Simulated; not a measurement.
# ZrAs (P6/mmm): settings compared

One crystal, ZrAs, is run at these levels: PBEsol+D3(BJ), PBEsol+D4, RPBE+D3(BJ); tasks: relaxation of cell and atoms.

Program: an electronic-structure code. These are calculated values, not measurements. Logs are shortened: lines on timing, memory, paths and dates and some standing lists are left out, and cuts for length are marked.

**1. The structure**

Symmetry: P6/mmm, No. 191, hexagonal system. The conventional cell has a = 3.104 Å, b = 3.104 Å, c = 5.401 Å, α = 90.00°, β = 90.00°, γ = 120.00°. Zr (site symmetry 6/mmm) has 2 As at 2.70 Å and 6 Zr at 3.10 Å as nearest neighbours. As (site symmetry 6/mmm) is surrounded by 2 Zr at 2.70 Å and 6 As at 3.10 Å.

The cell was built by a generator and needn't be a form met in nature.

**2. Relaxation of cell and atoms, PBEsol+D3(BJ)**

Contents of input.yaml:

```yaml
crystal:
  lattice:
    - [3.1038, 0.0, 0.0]
    - [-1.5519, 2.68797, 0.0]
    - [0.0, 0.0, 5.40108]
  atoms:
    - { symbol: Zr, position: [0.0, 0.0, 0.0] }
    - { symbol: As, position: [0.0, 0.0, 0.5] }
hamiltonian:
  xc: pbesol
  pseudopotentials: { kind: paw }
  dispersion: d3bj
kpoints:
  mp_grid: { grid: [10, 10, 5] }
scf:
  occupations: { method: fermi_dirac, width: 0.05 }
output:
  forces: true
  stress: true
  eigenvalues: true
relax:
  f_tol: 0.01
  max_steps: 40
  cell: { stress_tol: 0.05 }
```

Potentials or basis: built-in PAW.

Run with:

```
$ dft run input.yaml --threads 2 --pin off --max-ram 5632MiB --backend cpu --events-out ev --progress --plain --runs-dir out
```

What it wrote:

```text
Warning: RAYON_NUM_THREADS=2 ignored (pool sized by the plan → 2); use --threads N
Engine: dft, x86_64-unknown-linux-gnu
Pseudopotentials: kind: paw
Pseudopotential: Zr, paw, valence charge 12, recommended cutoff 420 eV (normal), Zr.paw
Pseudopotential: As, paw, valence charge 15, recommended cutoff 420 eV (normal), As.paw
Functional definition: PBEsol
  exchange = pbesol_x
  correlation = pbesol_c
Crystal: 2 atoms, lattice volume = 45.061 Å³
Basis set: ecut = 420 eV, 895 PW (Γ), exchange–correlation on 48×48×80 points (8 copies of the dense FFT grid, shifted against one another)
Bands: 18, of which v1, the nominal top of the filled ones, is band 14 counted from 1 (13 counted from 0)
Symmetry: 24 space group operations
Space group: P6/mmm (ITA 191), of the structure as read, at distance tolerance 3.6e-5 Å
k-points: 42 of 500
Non-local potential: Zr, projectors of the file, l = 0: 3, l = 1: 2, l = 2: 2, l = 3: 2
Non-local potential: As, projectors of the file, l = 0: 2, l = 1: 2, l = 2: 3, l = 3: 1
PAW form: soft (Blöchl's): semilocal exchange-correlation on the pseudo side does not see the compensation charge
PAW frozen core: Zr, regenerated for the run's functional, and the local potential with it (the file was generated under x = pbe(κ = 0.804, μ = 0.2195149727645171), c = pbe(β = 0.06672455060314922))
PAW frozen core: As, regenerated for the run's functional, and the local potential with it (the file was generated under x = pbe(κ = 0.804, μ = 0.2195149727645171), c = pbe(β = 0.06672455060314922))
PAW one-centre angular grid: Zr, 590 points (default); XC on 64 Gauss nodes
PAW one-centre angular grid: As, 590 points (default); XC on 64 Gauss nodes
Initial density: superposition of atomic densities (neutral atoms: chi_scale 0, normalization atom), corrected by the library's trained network
Initial wavefunctions: pseudopotential atomic-orbital guess
Functional: x = pbesol(κ = 0.804, μ = 0.12345679012345678), c = pbesol(β = 0.046)
SCF iter   1: F=—  HF=-8942.218017 eV  |F-HF|=—  |Δ(HF+E_count)|=         —  Δρ=2.85e-3  dr2=6.34e-3  ethr=1.77e-3  ⟨swp⟩=5.3  Hψ=3173  notcnv=0
preconditioner: auto → Kerker (q_TF=auto, 2.505 Å⁻¹)  [metal: Δε(μ)=0.064 eV  Ē_g=6.449 eV  σ=0.050 eV  W_gap=0.30  n_scr=10 (ndim 8)  ℏωp=16.6 eV  f_vac=0.000  D(μ)=2.07/eV (n_scr^D=22)]
SCF iter   2: F=—  HF=-8942.216905 eV  |F-HF|=—  |Δ(HF+E_count)|=   1.11e-3  Δρ=1.63e-3  dr2=1.29e-3  ethr=2.35e-5  ⟨swp⟩=1.6  Hψ=1175  notcnv=0
SCF iter   3: F=—  HF=-8942.216865 eV  |F-HF|=—  |Δ(HF+E_count)|=   3.99e-5  Δρ=4.68e-4  dr2=7.88e-5  ethr=4.77e-6  ⟨swp⟩=1.5  Hψ=774  notcnv=0
SCF iter   4: F=—  HF=-8942.216868 eV  |F-HF|=—  |Δ(HF+E_count)|=   2.91e-6  Δρ=7.59e-5  dr2=2.88e-6  ethr=2.92e-7  ⟨swp⟩=2.5  Hψ=1084  notcnv=0
SCF iter   5: F=—  HF=-8942.216868 eV  |F-HF|=—  |Δ(HF+E_count)|=   2.66e-8  Δρ=2.60e-5  dr2=4.90e-7  ethr=1.07e-8  ⟨swp⟩=2.0  Hψ=1253  notcnv=0
SCF iter   6: F=-8942.216868 eV  HF=-8942.216868 eV  |F-HF|=2.67e-8  |Δ(HF+E_count)|=   4.10e-7  Δρ=1.16e-5  dr2=7.30e-8  ethr=3.70e-10  ⟨swp⟩=5.1  Hψ=3270  notcnv=0
SCF 1 converged in 6 iterations: F = -8942.216868 eV  dr2 = 7.30e-8
relax step   1: F+E_penalty+E_count = -8942.21686780 eV  Δ(F+E_penalty+E_count) = +0.000e0 eV  max|allowed force component| = 9.861e-32 eV/Å  Δτ_max = 0.0000 Å  P = -6.959 GPa  Ω = 45.061 Å³  (6 SCF iters, dr2 threshold 1.00e-7 eV, accepted)
Crystal: 2 atoms, lattice volume = 39.390 Å³
Basis set: ecut = 420 eV, 749 PW (Γ), exchange–correlation on 48×48×80 points (8 copies of the dense FFT grid, shifted against one another)
Initial density: handed on by an earlier stage of this run
Initial wavefunctions: those handed on with the density
SCF iter   1: F=—  HF=-8942.471758 eV  |F-HF|=—  |Δ(HF+E_count)|=         —  Δρ=2.45e-2  dr2=1.31e0  ethr=3.10e-3  ⟨swp⟩=4.3  Hψ=3267  notcnv=0
preconditioner: auto → Kerker (q_TF=auto, 2.562 Å⁻¹)  [metal: Δε(μ)=0.011 eV  Ē_g=6.860 eV  σ=0.050 eV  W_gap=0.05  n_scr=10 (ndim 8)  ℏωp=17.7 eV  f_vac=0.000  D(μ)=2.22/eV (n_scr^D=22)]
SCF iter   2: F=—  HF=-8942.317415 eV  |F-HF|=—  |Δ(HF+E_count)|=   1.54e-1  Δρ=9.31e-3  dr2=1.92e-1  ethr=3.10e-3  ⟨swp⟩=2.0  Hψ=1164  notcnv=0  defer=1
SCF iter   3: F=—  HF=-8942.285743 eV  |F-HF|=—  |Δ(HF+E_count)|=   3.17e-2  Δρ=3.24e-3  dr2=1.06e-2  ethr=7.13e-4  ⟨swp⟩=2.0  Hψ=922  notcnv=0  defer=2
SCF iter   4: F=—  HF=-8942.283602 eV  |F-HF|=—  |Δ(HF+E_count)|=   2.14e-3  Δρ=1.54e-3  dr2=8.14e-4  ethr=3.93e-5  ⟨swp⟩=2.0  Hψ=1483  notcnv=0  defer=2
SCF iter   5: F=—  HF=-8942.283377 eV  |F-HF|=—  |Δ(HF+E_count)|=   2.26e-4  Δρ=4.14e-4  dr2=5.50e-5  ethr=3.02e-6  ⟨swp⟩=2.0  Hψ=1274  notcnv=0  defer=2
SCF iter   6: F=—  HF=-8942.283373 eV  |F-HF|=—  |Δ(HF+E_count)|=   3.33e-6  Δρ=1.03e-4  dr2=4.44e-6  ethr=2.04e-7  ⟨swp⟩=2.2  Hψ=1319  notcnv=0  defer=2
SCF iter   7: F=—  HF=-8942.283372 eV  |F-HF|=—  |Δ(HF+E_count)|=   9.21e-7  Δρ=2.42e-5  dr2=2.26e-7  ethr=1.65e-8  ⟨swp⟩=2.7  Hψ=1274  notcnv=0  defer=2
SCF iter   8: F=-8942.283372 eV  HF=-8942.283372 eV  |F-HF|=5.36e-9  |Δ(HF+E_count)|=   6.85e-8  Δρ=2.78e-6  dr2=6.63e-9  ethr=7.41e-10  ⟨swp⟩=5.0  Hψ=2741  notcnv=0
SCF 2 converged in 8 iterations: F = -8942.283372 eV  dr2 = 6.63e-9
relax step   2: F+E_penalty+E_count = -8942.28337221 eV  Δ(F+E_penalty+E_count) = -6.650e-2 eV  max|allowed force component| = 4.520e-32 eV/Å  Δτ_max = 0.0000 Å  P = +4.494 GPa  Ω = 39.390 Å³  energy of the carried Pulay correction = +7.341e-4 eV  (8 SCF iters, dr2 threshold 2.00e-7 eV, accepted)
Crystal: 2 atoms, lattice volume = 41.375 Å³
Basis set: ecut = 420 eV, 785 PW (Γ), exchange–correlation on 48×48×80 points (8 copies of the dense FFT grid, shifted against one another)
iter 1 solved again at ethr=6.89e-4 eV; its pass at ethr=3.10e-3 eV (dr2=1.86e-1 eV) is discarded
SCF iter   1: F=—  HF=-8942.334827 eV  |F-HF|=—  |Δ(HF+E_count)|=         —  Δρ=8.92e-3  dr2=1.86e-1  ethr=6.89e-4  ⟨swp⟩=1.0  Hψ=4281  notcnv=0
preconditioner: auto → Kerker (q_TF=auto, 2.541 Å⁻¹)  [metal: Δε(μ)=0.027 eV  Ē_g=6.939 eV  σ=0.050 eV  W_gap=0.14  n_scr=10 (ndim 8)  ℏωp=17.3 eV  f_vac=0.000  D(μ)=1.84/eV (n_scr^D=22)]
SCF iter   2: F=—  HF=-8942.311908 eV  |F-HF|=—  |Δ(HF+E_count)|=   2.29e-2  Δρ=3.70e-3  dr2=3.33e-2  ethr=6.89e-4  ⟨swp⟩=1.9  Hψ=843  notcnv=0
SCF iter   3: F=—  HF=-8942.306593 eV  |F-HF|=—  |Δ(HF+E_count)|=   5.31e-3  Δρ=1.20e-3  dr2=8.51e-4  ethr=1.23e-4  ⟨swp⟩=2.0  Hψ=901  notcnv=0
SCF iter   4: F=—  HF=-8942.306346 eV  |F-HF|=—  |Δ(HF+E_count)|=   2.47e-4  Δρ=6.31e-4  dr2=1.44e-4  ethr=3.15e-6  ⟨swp⟩=2.0  Hψ=1180  notcnv=0
SCF iter   5: F=—  HF=-8942.306315 eV  |F-HF|=—  |Δ(HF+E_count)|=   3.17e-5  Δρ=1.59e-4  dr2=2.35e-5  ethr=5.33e-7  ⟨swp⟩=3.0  Hψ=1337  notcnv=0
SCF iter   6: F=—  HF=-8942.306312 eV  |F-HF|=—  |Δ(HF+E_count)|=   2.37e-6  Δρ=4.76e-5  dr2=3.63e-6  ethr=8.69e-8  ⟨swp⟩=2.0  Hψ=840  notcnv=0
SCF iter   7: F=-8942.306312 eV  HF=-8942.306312 eV  |F-HF|=8.91e-8  |Δ(HF+E_count)|=   4.93e-7  Δρ=9.69e-6  dr2=9.93e-8  ethr=7.41e-10  ⟨swp⟩=3.0  Hψ=2633  notcnv=0
the search or the solves at the SCF's close seem to have found levels that the self-consistency loop had missed (the run counts 3). By its estimate they hold under 1e-12 electrons; where the run keeps them, the occupations were computed again with them
SCF 3 converged in 7 iterations: F = -8942.306312 eV  dr2 = 9.93e-8
relax step   3: F+E_penalty+E_count = -8942.30631181 eV  Δ(F+E_penalty+E_count) = -2.294e-2 eV  max|allowed force component| = 1.233e-32 eV/Å  Δτ_max = 0.0000 Å  P = -0.464 GPa  Ω = 41.375 Å³  energy of the carried Pulay correction = +4.648e-4 eV  (7 SCF iters, dr2 threshold 2.00e-7 eV, accepted)
Crystal: 2 atoms, lattice volume = 41.169 Å³
iter 1 solved again at ethr=8.79e-6 eV; its pass at ethr=3.10e-3 eV (dr2=2.37e-3 eV) is discarded
SCF iter   1: F=—  HF=-8942.306988 eV  |F-HF|=—  |Δ(HF+E_count)|=         —  Δρ=1.01e-3  dr2=2.38e-3  ethr=8.79e-6  ⟨swp⟩=1.0  Hψ=3473  notcnv=0
preconditioner: auto → Kerker (q_TF=auto, 2.543 Å⁻¹)  [metal: Δε(μ)=0.018 eV  Ē_g=6.839 eV  σ=0.050 eV  W_gap=0.09  n_scr=10 (ndim 8)  ℏωp=17.4 eV  f_vac=0.000  D(μ)=2.17/eV (n_scr^D=22)]
SCF iter   2: F=—  HF=-8942.306710 eV  |F-HF|=—  |Δ(HF+E_count)|=   2.78e-4  Δρ=3.63e-4  dr2=3.20e-4  ethr=8.79e-6  ⟨swp⟩=1.0  Hψ=756  notcnv=0
SCF iter   3: F=—  HF=-8942.306659 eV  |F-HF|=—  |Δ(HF+E_count)|=   5.08e-5  Δρ=1.25e-4  dr2=1.42e-5  ethr=1.18e-6  ⟨swp⟩=1.1  Hψ=761  notcnv=0
SCF iter   4: F=—  HF=-8942.306656 eV  |F-HF|=—  |Δ(HF+E_count)|=   3.04e-6  Δρ=6.25e-5  dr2=1.42e-6  ethr=5.27e-8  ⟨swp⟩=2.4  Hψ=1266  notcnv=0
SCF iter   5: F=-8942.306656 eV  HF=-8942.306656 eV  |F-HF|=2.77e-8  |Δ(HF+E_count)|=   3.20e-7  Δρ=1.39e-5  dr2=8.51e-8  ethr=7.41e-10  ⟨swp⟩=5.0  Hψ=3411  notcnv=0
SCF 4 converged in 5 iterations: F = -8942.306656 eV  dr2 = 8.51e-8
relax step   4: F+E_penalty+E_count = -8942.30665590 eV  Δ(F+E_penalty+E_count) = -3.441e-4 eV  max|allowed force component| = 3.318e-29 eV/Å  Δτ_max = 0.0000 Å  P = -0.025 GPa  Ω = 41.169 Å³  energy of the carried Pulay correction = +4.919e-4 eV  (5 SCF iters, dr2 threshold 2.00e-7 eV, accepted)
Basis set: ecut = 420 eV, 785 PW (Γ), exchange–correlation on 48×48×72 points (8 copies of the dense FFT grid, shifted against one another)
Initial wavefunctions: pseudopotential atomic-orbital guess (no wavefunctions were taken with the density)
iter 1 solved again at ethr=4.85e-8 eV; its pass at ethr=3.10e-3 eV (dr2=1.31e-5 eV) is discarded
SCF iter   1: F=—  HF=-8942.306206 eV  |F-HF|=—  |Δ(HF+E_count)|=         —  Δρ=6.53e-5  dr2=3.27e-7  ethr=4.85e-8  ⟨swp⟩=3.2  Hψ=5373  notcnv=0
preconditioner: auto → Kerker (q_TF=auto, 2.543 Å⁻¹)  [metal: Δε(μ)=0.032 eV  Ē_g=6.849 eV  σ=0.050 eV  W_gap=0.16  n_scr=10 (ndim 8)  ℏωp=17.4 eV  f_vac=0.000  D(μ)=2.18/eV (n_scr^D=22)]
SCF iter   2: F=—  HF=-8942.306214 eV  |F-HF|=—  |Δ(HF+E_count)|=   7.88e-6  Δρ=3.89e-5  dr2=2.29e-7  ethr=1.21e-9  ⟨swp⟩=2.0  Hψ=1233  notcnv=0
SCF iter   3: F=—  HF=-8942.306214 eV  |F-HF|=—  |Δ(HF+E_count)|=   6.71e-8  Δρ=1.61e-5  dr2=3.10e-8  ethr=8.47e-10  ⟨swp⟩=1.0  Hψ=758  notcnv=0
SCF iter   4: F=—  HF=-8942.306214 eV  |F-HF|=—  |Δ(HF+E_count)|=   3.39e-9  Δρ=2.92e-6  dr2=1.72e-9  ethr=1.15e-10  ⟨swp⟩=2.5  Hψ=1335  notcnv=0
SCF iter   5: F=—  HF=-8942.306214 eV  |F-HF|=—  |Δ(HF+E_count)|=  1.40e-10  Δρ=4.58e-7  dr2=1.03e-10  ethr=6.35e-12  ⟨swp⟩=2.0  Hψ=1262  notcnv=0
SCF iter   6: F=-8942.306214 eV  HF=-8942.306214 eV  |F-HF|=0.00e0  |Δ(HF+E_count)|=  3.64e-12  Δρ=7.50e-8  dr2=2.37e-12  ethr=1.00e-12  ⟨swp⟩=5.2  Hψ=3027  notcnv=0
SCF 5 converged in 6 iterations: F = -8942.306214 eV  dr2 = 2.37e-12
relax step   5: F+E_penalty+E_count = -8942.30621400 eV  Δ(F+E_penalty+E_count) = +4.419e-4 eV  max|allowed force component| = 4.705e-29 eV/Å  Δτ_max = 0.0000 Å  P = -0.028 GPa  Ω = 41.169 Å³  stress off target by 4.28e-2 GPa  SCF on the basis re-selected at this cell (its energy is not comparable with the rows above)  (6 SCF iters)
basis re-selected at this cell: Δ(F+E_penalty+E_count) = +4.419e-4 eV, ΔP = -0.003 GPa vs the last step (what re-selecting the basis moved, of the pressure what is left beyond the Pulay correction that the steps carried, after the strain that the cell walked since its last selection, with what the two solves' SCF thresholds leave and, on support functions, any second-order correction that the steps lacked; it is no measure of the basis error at this ecutwfc). The dense FFT grid was sized anew with the basis: this SCF ran on 24×24×36 points, the steps before it on 24×24×40, so part of this shift can come from that change (see relax.cell in the input reference). This SCF's stress stands 4.28e-2 GPa from its target on what of the cell is left free (relax.cell.stress_tol is 5.00e-2 GPa) and its largest allowed force component is 4.71e-29 eV/Å (relax.f_tol is 1.00e-2 eV/Å): within both
SCF converged after 6 iterations
Free energy (F): -8942.306214 eV
Harris-Foulkes:  -8942.306214 eV  (|F-HF|=0.00e0)
Internal energy: -8942.288858 eV  (E = F + TS)
E sigma→0 (E₀):  -8942.297536 eV
Entropy (-TS):   -0.017356 eV (-8.678 meV/atom)
Fermi energy:    13.590888 eV
--- Per-component energies (eV) ---
  E_band       = -287.982754
  E_kinetic    = 439.165167
  E_local      = -2208.954055  (includes V_loc(G=0)·N_el)
  E_nonlocal   = -585.514467
  E_hartree    = 1094.068778
  E_xc         = -240.231792
  E_vxc        = -271.006516  (∫ρ·V_xc dr)
  E_paw        = -4692.792426  (= ΣΔE_a)
  E_vpaw       = 150.189593  (= ΣTr[D̂ρ^β])
  E_aug_tail   = 0.000030  (compensation charges beyond the density's cutoff)
  E_ewald      = -2748.136511
  E_disp       = -1.025732  (pairwise vdW)
  E_core_change = 1.132149  (= ΣΔE_core)
  E_smearing   = -0.017356  (= −TS)
  E_closure    = 0.000000  (closes the sum)
  Σ components = -8942.306214   (vs F -8942.306214, Δ=0.00e0)
--- Forces (eV/Å), atoms counted from 1 ---
  atom   1  Zr     0.00000000     0.00000000     0.00000000
  atom   2  As    -0.00000000     0.00000000     0.00000000
  max |Σ_I F_I| component: 1.81e-30 eV/Å
--- Stress (GPa, compression-positive) ---
       -0.042761       0.000000      -0.000000
        0.000000      -0.042761       0.000000
       -0.000000       0.000000       0.002696
  P = ⅓ Tr σ = -0.0276 GPa (-0.276 kbar)
--- Band table (eV; the first three rows and the last of 42) ---
  k-point 0: bands = ["-35.0309", "-22.4183", "-22.4183", "-22.2449", "-22.2449", "-22.2347", "-13.2638", "-12.4023", "-12.4023", "0.0957", "9.6990", "10.0109", "14.8331", "14.8331", "15.5901", "17.5760", "17.5760", "18.4757"]
  k-point 1: bands = ["-35.0307", "-22.4183", "-22.4183", "-22.2450", "-22.2450", "-22.2365", "-13.2663", "-12.4021", "-12.4021", "0.2373", "8.6117", "10.4812", "14.8373", "14.8373", "16.5313", "17.0928", "17.0928", "19.1590"]
  k-point 2: bands = ["-35.0304", "-22.4183", "-22.4183", "-22.2450", "-22.2450", "-22.2395", "-13.2704", "-12.4018", "-12.4018", "0.4902", "7.5856", "10.6437", "14.8442", "14.8442", "16.6836", "16.6836", "18.0040", "19.9342"]
  k-point 41: bands = ["-34.8018", "-22.4058", "-22.3969", "-22.2566", "-22.2538", "-22.2187", "-13.4495", "-13.1992", "-13.0104", "4.4826", "9.0231", "10.1675", "11.0771", "13.2394", "13.7803", "14.9065", "15.6521", "20.0635"]
--- Relaxed structure (4 steps of the walk, 4 accepted, 1 SCFs on fresh bases) ---
  F+E_penalty+E_count = -8942.30621400 eV   max|allowed force component| = 4.705e-29 eV/Å   (the final SCF, on the basis selected at the relaxed cell)
  cell:  # Å, volume = 41.1693 Å³
    - [2.9983055192219874, 0.0, 0.0]
    - [-1.4991527596109937, 2.596608747953333, 0.0]
    - [0.0, 0.0, 5.287989246320739]
  atoms:
    - { symbol: Zr, position: [3.2652987423224964e-37, 6.530597484642054e-37, 0.0] }
    - { symbol: As, position: [-3.2652987423224964e-37, -6.530597484642054e-37, 0.5000000000000001] }
```

Run time: 12 s. Hardware: 2 threads of Intel Xeon at 2.50GHz (Skylake/Cascade Lake), shared host; peak memory 0.39 GiB.

What came out:

```
Free energy                            : -8942.3062 eV
Relaxed volume                         : 20.58 Å³/atom
Relaxed cell                           : a = 2.998 Å, b = 2.998 Å, c = 5.288 Å, α = 90.00°, β = 90.00°, γ = 120.00°
Space group after relaxing (to 0.05 Å) : P6/mmm (No. 191)
Energy gained by relaxing              : 44.7 meV/atom
Ionic steps                            : 5
Pressure after relaxing                : 0.0 GPa
Band gap on the k mesh                 : none (metal or under the smearing width)
```

Step by step:
```
step  energy change (eV)  largest force (eV/Å)  volume (Å³)
   1              0.0000                0.0000        45.06
   2             -0.0665                0.0000        39.39
   3             -0.0894                0.0000        41.38
   4             -0.0898                0.0000        41.17
   5             -0.0893                0.0000        41.17
```

Final structure:
```xyz
2
Lattice="2.9983 0.0000 0.0000 -1.4992 2.5966 0.0000 0.0000 0.0000 5.2880" Properties=species:S:1:pos:R:3 pbc="T T T"
Zr    0.0000    0.0000    0.0000
As    0.0000    0.0000    2.6440
```

Caveat: the plane-wave basis is chosen anew once the cell has moved, so the energies of steps on either side of that aren't comparable; pairwise dispersion overbinds metals, which lowers pressure and volume; the PAW data sets come from PBE, with cores solved anew for the run's functional, which leaves a small shift of forces and pressure.

(Continued in part 2 of 2.)
